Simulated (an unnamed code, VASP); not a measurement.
**Ge in VASP and in the unnamed code**

```
CELL_PARAMETERS angstrom
2.95889 0.00000 0.00000
0.00000 2.95889 0.00000
0.00000 0.00000 3.03167
ATOMIC_POSITIONS crystal
Ge 0.00000 0.00000 0.00000
```

Alike in both runs: task relaxation of cell and atoms; functional PBE; k mesh 6 × 6 × 6; occupations gaussian, width 0.1 eV; no spin polarisation.

|  | VASP | unnamed code |
| --- | --- | --- |
| version | VASP 6.6.1 | unnamed code |
| potentials or method | VASP PAW PBE potentials, release 64 (Ge_d) | scalar-relativistic, plane waves, PAW |
| plane-wave cutoff (eV) | 600 | 420 |
| valence electrons in the cell | 14 | 14 |

|  | VASP | unnamed code | unnamed code less VASP |
| --- | --- | --- | --- |
| gap on the k mesh at the Fermi level, each at its own relaxed structure (eV) | none | none | - |
| relaxed volume (Å³/atom) | 19.81 | 19.76 | -0.050 |
| relaxed cell length with the largest relative difference (Å) | 2.723 | 2.720 | -0.0030 |
| energy change over the relaxation (meV/atom) | -286 | -286 | -0.4 |

A gap of «none» marks a metal or a gap that the smearing closes.

Caveats: the volume moved by over 15 %.
